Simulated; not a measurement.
Input

```yaml
crystal:
  lattice:
    - [-1.7229279892, 1.4189078795, 1.263311248]
    - [1.4189078795, -1.7229279892, 1.263311248]
    - [3.2212227907, 3.2212227907, -1.8201246356]
  atoms:
    - { symbol: Cu, position: [0.9586820061, 0.0413179939, 0.0] }
    - { symbol: Cu, position: [0.7913179939, 0.2086820061, 0.5] }
hamiltonian:
  xc: r2scan
  pseudopotentials:
    kind: paw
    paw:
      Cu: "pseudopotentials/Cu.paw"
basis:
  ecutwfc: 500
  fft_grid_basis: typed
kpoints:
  mp_grid: { grid: [18, 18, 9], shift: [0, 0, 0] }
magnetization:
  spin_polarized: false
scf:
  occupations: { method: fermi_dirac, width: 0.1 }
  lower_state_search: "off"
output:
  stress: true
```

Terminal output

```
Engine: dft, x86_64-unknown-linux-gnu
Pseudopotentials: kind: paw
Pseudopotential: Cu, paw, valence charge 19, recommended cutoff 500 eV (meta_gga) 
Functional definition: r2SCAN
  parameter k0 = 0.174
  parameter k1 = 0.065
  parameter a1 = 4.9479
  exchange = r2scan_x(k0 = k0, k1 = k1, a1 = a1)
  correlation = r2scan_c
Crystal: 2 atoms, lattice volume = 23.832 Å³
Basis set: ecut = 500 eV, 603 PW (Γ), exchange–correlation on 80×80×144 points (64 copies of the dense FFT grid, shifted against one another)
Bands: 23, of which v1, the nominal top of the filled ones, is band 19 counted from 1 (18 counted from 0)
Symmetry: 4 space group operations
Space group: C2/c (ITA 15), of the structure as read, at distance tolerance 2.9e-5 Å
k-points: 775 of 2916
Non-local potential: Cu, projectors of the file, l = 0: 3, l = 1: 2, l = 2: 3, l = 3: 1
PAW form: soft (Blöchl's): semilocal exchange-correlation on the pseudo side does not see the compensation charge
PAW frozen core: Cu, regenerated for the run's functional (the file was generated under x = pbe(κ = 0.804, μ = 0.2195149727645171), c = pbe(β = 0.06672455060314922))
PAW one-centre angular grid: Cu, 590 points (default); XC on 160 Gauss nodes
Initial density: superposition of atomic densities (neutral atoms: chi_scale 0, normalization atom), corrected by the library's trained network
Initial wavefunctions: pseudopotential atomic-orbital guess
Functional: x = r2scan, c = r2scan; τ floored in thin density (d = 2e-4 eV/Å³)
SCF iter   1: F=-13262.306519 eV  HF=-13262.485312 eV  |F-HF|=1.79e-1  |Δ(HF+E_count)|=         —  Δρ=4.03e-2  dr2=2.13e-1  dr2_τ=1.66e-3  ethr=1.77e-3  ⟨swp⟩=4.8  Hψ=68086  notcnv=0
SCF iter   2: F=-13262.404814 eV  HF=-13262.463659 eV  |F-HF|=5.88e-2  |Δ(HF+E_count)|=   2.17e-2  Δρ=1.23e-2  dr2=1.33e-2  dr2_τ=2.45e-3  ethr=5.60e-4  ⟨swp⟩=2.0  Hψ=38150  notcnv=0  defer=18
SCF iter   3: F=-13262.445333 eV  HF=-13262.449207 eV  |F-HF|=3.87e-3  |Δ(HF+E_count)|=   1.45e-2  Δρ=6.28e-3  dr2=6.31e-3  dr2_τ=4.99e-5  ethr=3.50e-5  ⟨swp⟩=2.0  Hψ=38711  notcnv=0  defer=18
SCF iter   4: F=-13262.447451 eV  HF=-13262.447411 eV  |F-HF|=4.02e-5  |Δ(HF+E_count)|=   1.80e-3  Δρ=8.75e-4  dr2=5.59e-5  dr2_τ=3.51e-6  ethr=1.66e-5  ⟨swp⟩=1.9  Hψ=27480  notcnv=0  defer=18
SCF iter   5: F=-13262.447535 eV  HF=-13262.447529 eV  |F-HF|=6.61e-6  |Δ(HF+E_count)|=   1.18e-4  Δρ=1.84e-4  dr2=2.01e-6  dr2_τ=9.20e-8  ethr=1.47e-7  ⟨swp⟩=2.0  Hψ=32869  notcnv=0  defer=18
SCF iter   6: F=-13262.447538 eV  HF=-13262.447538 eV  |F-HF|=1.30e-8  |Δ(HF+E_count)|=   9.42e-6  Δρ=3.84e-5  dr2=1.27e-7  dr2_τ=3.85e-9  ethr=5.29e-9  ⟨swp⟩=2.0  Hψ=32573  notcnv=0  defer=18
SCF iter   7: F=-13262.447538 eV  HF=-13262.447538 eV  |F-HF|=2.76e-9  |Δ(HF+E_count)|=   1.22e-7  Δρ=4.84e-6  dr2=3.57e-9  dr2_τ=2.57e-11  ethr=2.63e-10  ⟨swp⟩=4.0  Hψ=60070  notcnv=0
SCF 1 converged in 7 iterations: F = -13262.447538 eV  dr2 = 3.57e-9
SCF converged after 7 iterations
Free energy (F): -13262.447538 eV
Harris-Foulkes:  -13262.447538 eV  (|F-HF|=2.76e-9)
Internal energy: -13262.424647 eV  (E = F + TS)
E sigma→0 (E₀):  -13262.436093 eV
Entropy (-TS):   -0.022891 eV (-11.445 meV/atom)
Fermi energy:    16.336502 eV
--- Per-component energies (eV) ---
  E_band       = -778.512665
  E_kinetic    = 599.048072
  E_local      = -8155.837342  (includes V_loc(G=0)·N_el)
  E_nonlocal   = 791.693492
  E_hartree    = 3600.754682
  E_xc         = -167.089926
  E_vxc        = -248.556548  (∫ρ·V_xc dr)
  E_paw        = -3357.303019  (= ΣΔE_a)
  E_vpaw       = -984.243441  (= ΣTr[D̂ρ^β])
  E_aug_tail   = 0.000282  (compensation charges beyond the density's cutoff)
  E_vtau       = 17.880343  (kinetic-family band-sum trace: ∫τ·v_τ [+ j·A + Jᵃ·Aᵃ] dr)
  E_ewald      = -6573.088673
  E_core_change = -0.602216  (= ΣΔE_core)
  E_smearing   = -0.022891  (= −TS)
  E_closure    = -0.000000  (closes the sum)
  Σ components = -13262.447538   (vs F -13262.447538, Δ=0.00e0)
--- Stress (GPa, compression-positive) ---
       -5.655320       0.287899       0.047790
        0.287899      -5.655320       0.047790
        0.047790       0.047790      -5.976334
  P = ⅓ Tr σ = -5.7623 GPa (-57.623 kbar)
```

Launched by

```sh
dft run input.yaml --threads 1 --pin off --max-ram 3584MiB --backend cpu --events-out ev --progress --plain --runs-dir out
```

On 1 thread of Intel(R) Xeon(R) Platinum 8259CL CPU @ 2.50GHz (Skylake/Cascade Lake) (shared host) this took about 64 s of wall time and 63 s of CPU time.
